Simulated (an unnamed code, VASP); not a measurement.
## Ga27CN26 (C_N): VASP beside the unnamed code

Wanted: the spread between two codes on one cell, functional and k mesh. Of the first pair: The structure shown is the start of the unnamed-code relaxation below; VASP solves that cell, so the two are compared at the walk's first step.

Main program and level: unnamed code; plane waves, with VASP 6.6.1 beside it; r2SCAN.

## (1) Starting point

The cell holds 54 atoms: 27 Ga, 26 N and 1 C. Its edges and angles: a = 9.542 Å, b = 9.542 Å, c = 9.542 Å, α = 60.0°, β = 60.0°, γ = 60.0°. It derives from GaN (GaN (F-43m)). Nearest the centre at fractional (0.417, 0.417, 0.417): C54 at 0.05 Å, Ga14 at 1.93 Å, Ga23 at 1.94 Å, Ga17 at 1.94 Å, Ga15 at 1.95 Å, N40 at 3.14 Å, N33 at 3.14 Å, N49 at 3.16 Å. The cell carries charge +1.

As a file:

```xyz
54
Lattice="0.0000 6.7473 6.7473 6.7473 0.0000 6.7473 6.7473 6.7473 0.0000" Properties=species:S:1:pos:R:3 pbc="T T T"
Ga    6.7708    0.0433    6.7558
Ga    2.2303    2.2688    0.0419
Ga    4.5446   11.2553    6.7315
Ga    8.9747    6.7501    2.2940
Ga    4.5314    2.2785    2.2722
Ga    6.7557    4.5380    2.2781
Ga   11.2095    6.7134    4.5055
Ga    6.7578    2.2893    4.5260
Ga    8.9736    4.4948    4.5426
Ga   13.4463    9.0033    9.0074
Ga    2.2833    4.4753    2.2775
Ga    4.5012    6.7472    2.2990
Ga    8.9781    8.9499    4.4994
Ga    4.4752    4.5095    4.5412
Ga    6.7195    6.7888    4.5006
Ga   11.2029    8.9721    6.7572
Ga    6.7042    4.4844    6.7686
Ga    9.0443    6.7546    6.7352
Ga    6.7128    4.5306   11.2293
Ga    8.9737    6.7740   11.2098
Ga    4.5034    8.9565    4.4684
Ga    2.2583    4.4754    6.7038
Ga    4.4820    6.7645    6.7032
Ga    6.6995    8.9927    6.7332
Ga    4.5035    4.5318    9.0330
Ga    6.7506    6.7711    9.0402
Ga    9.0143    8.9498    8.9991
N     1.1689    1.1103    1.1063
N     3.4107    3.3413    1.1159
N     5.6460    5.6457    1.1623
N     3.3985    1.0856    3.3928
N     5.5958    3.3509    3.4091
N     7.8706    5.6170    3.4233
N     5.6096    1.0765    5.6275
N     7.8962    3.4097    5.6474
N    10.1224    5.5883    5.5865
N     1.0928    3.4115    3.3658
N     3.4069    5.6561    3.3570
N     5.6557    7.8979    3.4008
N     3.3918    3.4160    5.6034
N     7.9217    7.8719    5.6188
N     5.6040    3.3482    7.8331
N     7.8346    5.6441    7.8974
N    10.0997    7.9064    7.8426
N     1.1640    5.6531    5.6275
N     3.3349    7.8415    5.6138
N     5.6216   10.0888    5.5845
N     3.3491    5.5819    7.8567
N     5.6190    7.8841    7.8235
N     7.8932   10.1214    7.9170
N     5.5768    5.6107   10.1053
N     7.8514    7.8940   10.1608
N    10.1357   10.1630   10.1435
C     5.6697    5.6196    5.6396
```

## (2) the unnamed code: relaxation, r2SCAN

The unnamed code runs on its PAW soft_1 files.

The two programs are compared at the cell with which this relaxation starts, whose forces are those of its first step.

input.yaml reads:

```yaml
crystal:
  lattice:
    - [0.0, 6.74729083, 6.74729083]
    - [6.74729083, 0.0, 6.74729083]
    - [6.74729083, 6.74729083, 0.0]
  atoms:
    - { symbol: Ga, position: [0.0, 0.0, 0.0] }
    - { symbol: "N", position: [0.08333333, 0.08333333, 0.08333333] }
    - { symbol: Ga, position: [0.0, 0.0, 0.33333333] }
    - { symbol: "N", position: [0.08333333, 0.08333333, 0.41666667] }
    - { symbol: Ga, position: [0.0, 0.0, 0.66666667] }
    - { symbol: "N", position: [0.08333333, 0.08333333, 0.75] }
    - { symbol: Ga, position: [0.0, 0.33333333, 0.0] }
    - { symbol: "N", position: [0.08333333, 0.41666667, 0.08333333] }
    - { symbol: Ga, position: [0.0, 0.33333333, 0.33333333] }
    - { symbol: "N", position: [0.08333333, 0.41666667, 0.41666667] }
    - { symbol: Ga, position: [0.0, 0.33333333, 0.66666667] }
    - { symbol: "N", position: [0.08333333, 0.41666667, 0.75] }
    - { symbol: Ga, position: [0.0, 0.66666667, 0.0] }
    - { symbol: "N", position: [0.08333333, 0.75, 0.08333333] }
    - { symbol: Ga, position: [0.0, 0.66666667, 0.33333333] }
    - { symbol: "N", position: [0.08333333, 0.75, 0.41666667] }
    - { symbol: Ga, position: [0.0, 0.66666667, 0.66666667] }
    - { symbol: "N", position: [0.08333333, 0.75, 0.75] }
    - { symbol: Ga, position: [0.33333333, 0.0, 0.0] }
    - { symbol: "N", position: [0.41666667, 0.08333333, 0.08333333] }
    - { symbol: Ga, position: [0.33333333, 0.0, 0.33333333] }
    - { symbol: "N", position: [0.41666667, 0.08333333, 0.41666667] }
    - { symbol: Ga, position: [0.33333333, 0.0, 0.66666667] }
    - { symbol: "N", position: [0.41666667, 0.08333333, 0.75] }
    - { symbol: Ga, position: [0.33333333, 0.33333333, 0.0] }
    - { symbol: "N", position: [0.41666667, 0.41666667, 0.08333333] }
    - { symbol: Ga, position: [0.33333333, 0.33333333, 0.33333333] }
    - { symbol: C, position: [0.41666667, 0.41666667, 0.41666667] }
    - { symbol: Ga, position: [0.33333333, 0.33333333, 0.66666667] }
    - { symbol: "N", position: [0.41666667, 0.41666667, 0.75] }
    - { symbol: Ga, position: [0.33333333, 0.66666667, 0.0] }
    - { symbol: "N", position: [0.41666667, 0.75, 0.08333333] }
    - { symbol: Ga, position: [0.33333333, 0.66666667, 0.33333333] }
    - { symbol: "N", position: [0.41666667, 0.75, 0.41666667] }
    - { symbol: Ga, position: [0.33333333, 0.66666667, 0.66666667] }
    - { symbol: "N", position: [0.41666667, 0.75, 0.75] }
    - { symbol: Ga, position: [0.66666667, 0.0, 0.0] }
    - { symbol: "N", position: [0.75, 0.08333333, 0.08333333] }
    - { symbol: Ga, position: [0.66666667, 0.0, 0.33333333] }
    - { symbol: "N", position: [0.75, 0.08333333, 0.41666667] }
    - { symbol: Ga, position: [0.66666667, 0.0, 0.66666667] }
    - { symbol: "N", position: [0.75, 0.08333333, 0.75] }
    - { symbol: Ga, position: [0.66666667, 0.33333333, 0.0] }
    - { symbol: "N", position: [0.75, 0.41666667, 0.08333333] }
    - { symbol: Ga, position: [0.66666667, 0.33333333, 0.33333333] }
    - { symbol: "N", position: [0.75, 0.41666667, 0.41666667] }
    - { symbol: Ga, position: [0.66666667, 0.33333333, 0.66666667] }
    - { symbol: "N", position: [0.75, 0.41666667, 0.75] }
    - { symbol: Ga, position: [0.66666667, 0.66666667, 0.0] }
    - { symbol: "N", position: [0.75, 0.75, 0.08333333] }
    - { symbol: Ga, position: [0.66666667, 0.66666667, 0.33333333] }
    - { symbol: "N", position: [0.75, 0.75, 0.41666667] }
    - { symbol: Ga, position: [0.66666667, 0.66666667, 0.66666667] }
    - { symbol: "N", position: [0.75, 0.75, 0.75] }
  host:
    repeats: [3, 3, 3]
    atoms:
      - { symbol: Ga, position: [0.0, 0.0, 0.0] }
      - { symbol: "N", position: [0.25, 0.25, 0.25] }
total_charge: 1
basis:
  ecutwfc: 500
  xc_grid: 2
hamiltonian:
  xc: r2scan
  pseudopotentials: { kind: paw, paw: { folder: soft_1 } }
kpoints:
  mp_grid: { grid: [2, 2, 2], shift: [0.5, 0.5, 0.5] }
scf:
  occupations: { method: fermi_dirac, width: 0.01 }
  max_iter: 60
output:
  forces: true
  charged_corrections:
    epsilon: 6.0
    static_epsilon: 10.56
    defect_position: [0.416667, 0.416667, 0.416667]
relax:
  f_tol: 0.02
  max_steps: 80
  random_displacement: { amplitude: 0.05, seed: 6413 }
checkpoint:
  write: "../qp1.relax_smeared.run"
  compress: false
  write_wavefunctions: true
  write_every: 100000
```

Command:

```console
> dft run input.yaml --threads 4 --pin off --max-ram 15073MiB --backend cpu --events-out ev --progress --plain --runs-dir out
```

Numbers of over 12 decimals in the logs are rounded to 6 here.

The program printed:

```text
Engine: dft, aarch64-unknown-linux-gnu
Pseudopotentials: kind: paw
Pseudopotential: Ga, paw, valence charge 13, recommended cutoff 500 eV (meta_gga), soft_1/Ga.paw
Pseudopotential: N, paw, valence charge 5, recommended cutoff 500 eV (meta_gga), soft_1/N.paw
Pseudopotential: C, paw, valence charge 4, recommended cutoff 500 eV (meta_gga), soft_1/C.paw
Functional definition: r2SCAN
  parameter k0 = 0.174
  parameter k1 = 0.065
  parameter a1 = 4.9479
  exchange = r2scan_x(k0 = k0, k1 = k1, a1 = a1)
  correlation = r2scan_c
Crystal: 54 atoms, lattice volume = 614.353 Å³
Basis set: ecut = 500 eV, 15593 PW (Γ), exchange–correlation on 144×144×144 points (8 copies of the dense FFT grid, shifted against one another)
Bands: 296, of which v1, the nominal top of the filled ones, is band 242 counted from 1 (241 counted from 0)
Symmetry: 1 space group operations
k-points: 4 of 8 (time reversal used)
Non-local potential: Ga, projectors of the file, l = 0: 2, l = 1: 2, l = 2: 3, l = 3: 1
Non-local potential: N, projectors of the file, l = 0: 2, l = 1: 2, l = 2: 1
Non-local potential: C, projectors of the file, l = 0: 2, l = 1: 2, l = 2: 1
PAW form: soft (Blöchl's): semilocal exchange-correlation on the pseudo side does not see the compensation charge
PAW frozen core: Ga, regenerated for the run's functional (the file was generated under x = pbe(κ = 0.804, μ = 0.219515), c = pbe(β = 0.066725))
PAW frozen core: N, regenerated for the run's functional (the file was generated under x = pbe(κ = 0.804, μ = 0.219515), c = pbe(β = 0.066725))
PAW frozen core: C, regenerated for the run's functional (the file was generated under x = pbe(κ = 0.804, μ = 0.219515), c = pbe(β = 0.066725))
PAW one-centre angular grid: Ga, 590 points (default); XC on 160 Gauss nodes
PAW one-centre angular grid: N, 302 points (default); XC on 160 Gauss nodes
PAW one-centre angular grid: C, 302 points (default); XC on 219 of its mesh's 2255 points in the sphere
Initial density: superposition of atomic densities (chi_scale 0.1, normalization cell, long waves kept (reshape's long-wave potential 0.16 eV rms))
Initial wavefunctions: pseudopotential atomic-orbital guess
Functional: x = r2scan, c = r2scan; τ floored in thin density (d = 2e-4 eV/Å³)
SCF iter   1: F=—  HF=-112649.001633 eV  |F-HF|=—  |Δ(HF+E_count)|=         —  Δρ=1.20e-1  dr2=7.36e1  dr2_τ=7.35e0  ethr=3.10e-3  ⟨swp⟩=5.0  Hψ=3732  notcnv=0  defer=10
preconditioner: auto → Resta (q_TF=auto, 2.622 Å⁻¹)  ε∞=4.4  [insulator: Δε(μ)=0.085 eV  Ē_g=17.841 eV  σ=0.010 eV  W_gap=0.51  n_scr=168 (ndim 8)  ℏωp=33.0 eV  f_vac=0.000  D(μ)=31.54/eV (n_scr^D=282)  ε∞_Penn≈4.4]
SCF iter   2: F=—  HF=-112632.919082 eV  |F-HF|=—  |Δ(HF+E_count)|=    1.61e1  Δρ=5.31e-2  dr2=1.02e1  dr2_τ=9.92e-1  ethr=3.10e-3  ⟨swp⟩=3.0  Hψ=2377  notcnv=0  defer=191
SCF iter   3: F=—  HF=-112633.617429 eV  |F-HF|=—  |Δ(HF+E_count)|=   6.98e-1  Δρ=2.10e-2  dr2=2.94e0  dr2_τ=2.23e-1  ethr=2.11e-3  ⟨swp⟩=2.0  Hψ=1186  notcnv=0  defer=191
SCF iter   4: F=—  HF=-112633.604978 eV  |F-HF|=—  |Δ(HF+E_count)|=   1.25e-2  Δρ=1.21e-2  dr2=1.77e0  dr2_τ=1.42e-1  ethr=6.08e-4  ⟨swp⟩=3.2  Hψ=1907  notcnv=0  defer=191
SCF iter   5: F=—  HF=-112633.396178 eV  |F-HF|=—  |Δ(HF+E_count)|=   2.09e-1  Δρ=3.84e-3  dr2=6.51e-2  dr2_τ=3.80e-3  ethr=3.66e-4  ⟨swp⟩=3.0  Hψ=1397  notcnv=0  defer=191
SCF iter   6: F=—  HF=-112633.427157 eV  |F-HF|=—  |Δ(HF+E_count)|=   3.10e-2  Δρ=2.59e-3  dr2=4.59e-2  dr2_τ=4.44e-3  ethr=1.35e-5  ⟨swp⟩=3.0  Hψ=1995  notcnv=0  defer=191
SCF iter   7: F=—  HF=-112633.424829 eV  |F-HF|=—  |Δ(HF+E_count)|=   2.33e-3  Δρ=1.11e-3  dr2=1.09e-2  dr2_τ=9.97e-4  ethr=9.48e-6  ⟨swp⟩=3.0  Hψ=1901  notcnv=0  defer=191
SCF iter   8: F=—  HF=-112633.423664 eV  |F-HF|=—  |Δ(HF+E_count)|=   1.16e-3  Δρ=4.90e-4  dr2=2.24e-3  dr2_τ=8.59e-5  ethr=2.25e-6  ⟨swp⟩=2.0  Hψ=1951  notcnv=0  defer=191
SCF iter   9: F=—  HF=-112633.423557 eV  |F-HF|=—  |Δ(HF+E_count)|=   1.07e-4  Δρ=1.26e-4  dr2=8.11e-5  dr2_τ=6.13e-6  ethr=4.62e-7  ⟨swp⟩=2.0  Hψ=1207  notcnv=0  defer=191
SCF iter  10: F=—  HF=-112633.423607 eV  |F-HF|=—  |Δ(HF+E_count)|=   5.02e-5  Δρ=5.99e-5  dr2=2.34e-5  dr2_τ=2.88e-6  ethr=1.68e-8  ⟨swp⟩=2.0  Hψ=1962  notcnv=0  defer=191
SCF iter  11: F=-112633.423605 eV  HF=-112633.423607 eV  |F-HF|=2.12e-6  |Δ(HF+E_count)|=   2.89e-7  Δρ=2.54e-5  dr2=4.05e-6  dr2_τ=3.72e-7  ethr=2.07e-9  ⟨swp⟩=3.0  Hψ=3138  notcnv=0
SCF 1 converged in 11 iterations: F = -112633.423605 eV  dr2 = 4.05e-6
  greatest PAW one-centre occupation: 0.994 electrons in one spin orbital (limit 2), on the Ga atom at site 16 (counted from 0), in its partial waves of l = 2
relax step   1: F+E_penalty+E_count = -112633.42360484 eV  Δ(F+E_penalty+E_count) = +0.000e0 eV  max|allowed force component| = 1.592e0 eV/Å  Δτ_max = 0.0000 Å  (11 SCF iters, dr2 threshold 1.00e-5 eV, accepted)
[...]
k-point 3: bands = [... 238 lower, 8.7887, 8.9075, 9.0056, 9.2580, 9.4124, 13.3615, 13.6341, 13.9385, ... 50 higher]
--- Relaxed structure (7 steps of the walk, 6 accepted, 0 SCFs on fresh bases) ---
  F+E_penalty+E_count = -112634.66643500 eV   max|allowed force component| = 1.130e-2 eV/Å
  atoms:
    - { symbol: Ga, position: [0.000367065, -0.000151803, -0.000612665] }
    - { symbol: N, position: [0.083755, 0.083245, 0.082790] }
    - { symbol: Ga, position: [0.00149256, 0.000967545, 0.332235] }
    - { symbol: N, position: [0.083678, 0.083171, 0.416059] }
    - { symbol: Ga, position: [0.000668446, 9.133066339200651e-5, 0.666668] }
    - { symbol: N, position: [0.084077, 0.083513, 0.749496] }
    - { symbol: Ga, position: [0.00149564, 0.332673, 0.000523685] }
    - { symbol: N, position: [0.083679, 0.416519, 0.082706] }
    - { symbol: Ga, position: [0.00129921, 0.333153, 0.332706] }
    - { symbol: N, position: [0.081671, 0.416594, 0.416133] }
    - { symbol: Ga, position: [0.000939148, 0.333098, 0.665845] }
    - { symbol: N, position: [0.083081, 0.417019, 0.750042] }
    - { symbol: Ga, position: [0.000655276, 0.667127, -0.000354946] }
    - { symbol: N, position: [0.084077, 0.749951, 0.083061] }
    - { symbol: Ga, position: [0.000924403, 0.666310, 0.332655] }
    - { symbol: N, position: [0.083049, 0.750530, 0.416566] }
    - { symbol: Ga, position: [0.000677253, 0.667315, 0.666847] }
    - { symbol: N, position: [0.084267, 0.750088, 0.749645] }
    - { symbol: Ga, position: [0.333224, 0.000945801, 0.000500296] }
    - { symbol: N, position: [0.417019, 0.083187, 0.082711] }
    - { symbol: Ga, position: [0.333680, 0.000767057, 0.332712] }
    - { symbol: N, position: [0.417094, 0.081213, 0.416121] }
    - { symbol: Ga, position: [0.333677, 0.00035165, 0.665835] }
    - { symbol: N, position: [0.417614, 0.082400, 0.750124] }
    - { symbol: Ga, position: [0.333675, 0.333156, 0.000321696] }
    - { symbol: N, position: [0.417099, 0.416601, 0.080733] }
    - { symbol: Ga, position: [0.333254, 0.332808, 0.332382] }
    - { symbol: C, position: [0.415935, 0.415604, 0.415043] }
    - { symbol: Ga, position: [0.334345, 0.333439, 0.669651] }
    - { symbol: N, position: [0.417533, 0.416945, 0.751070] }
    - { symbol: Ga, position: [0.333669, 0.666294, -9.408434365415497e-5] }
    - { symbol: N, position: [0.417608, 0.750608, 0.081926] }
    - { symbol: Ga, position: [0.334298, 0.670088, 0.333031] }
    - { symbol: N, position: [0.417513, 0.751560, 0.416479] }
    - { symbol: Ga, position: [0.333982, 0.667241, 0.666785] }
    - { symbol: N, position: [0.417648, 0.750289, 0.749829] }
    - { symbol: Ga, position: [0.667614, 0.000135167, -0.000313268] }
    - { symbol: N, position: [0.750475, 0.083535, 0.083085] }
    - { symbol: Ga, position: [0.666777, 0.000440128, 0.332677] }
    - { symbol: N, position: [0.751037, 0.082507, 0.416619] }
    - { symbol: Ga, position: [0.667901, 2.7552496342231336e-6, 0.666940] }
    - { symbol: N, position: [0.750653, 0.083690, 0.749665] }
    - { symbol: Ga, position: [0.666773, 0.333118, -6.1552260615105325e-6] }
    - { symbol: N, position: [0.751021, 0.417063, 0.082079] }
    - { symbol: Ga, position: [0.670650, 0.333671, 0.333297] }
    - { symbol: N, position: [0.752055, 0.417006, 0.416554] }
    - { symbol: Ga, position: [0.667826, 0.333400, 0.666902] }
    - { symbol: N, position: [0.750874, 0.417065, 0.749910] }
    - { symbol: Ga, position: [0.667878, 0.667391, -0.000428322] }
    - { symbol: N, position: [0.750648, 0.750114, 0.083240] }
    - { symbol: Ga, position: [0.667799, 0.667351, 0.332959] }
    - { symbol: N, position: [0.750860, 0.750354, 0.416624] }
    - { symbol: Ga, position: [0.667493, 0.666934, 0.666486] }
    - { symbol: N, position: [0.750859, 0.750189, 0.749758] }
```

Elapsed: 7.3 min, on 4 threads of Arm Neoverse V1, shared host; peak memory 5.2 GiB.

The column dr2 measures how far the density is from self-consistency, as an energy; F and HF (Harris–Foulkes) agree once it is small.

(Part 1 of 2 ends here.)

[Lines on the potential files, build, host, timing and source positions are cut from VASP's logs without a mark.]

[Logs are printed without paths, hosts, clocks, repeated set-up lines and the standing remarks that a program may print on its own settings, such as how far it seeks lower states.]

[Hosts, paths, dates, database ids (printed as entryN), source tags and the programs' standing remarks are cut or masked in the printed files.]

[VASP runs that did not converge can be left out without a line of their own.]
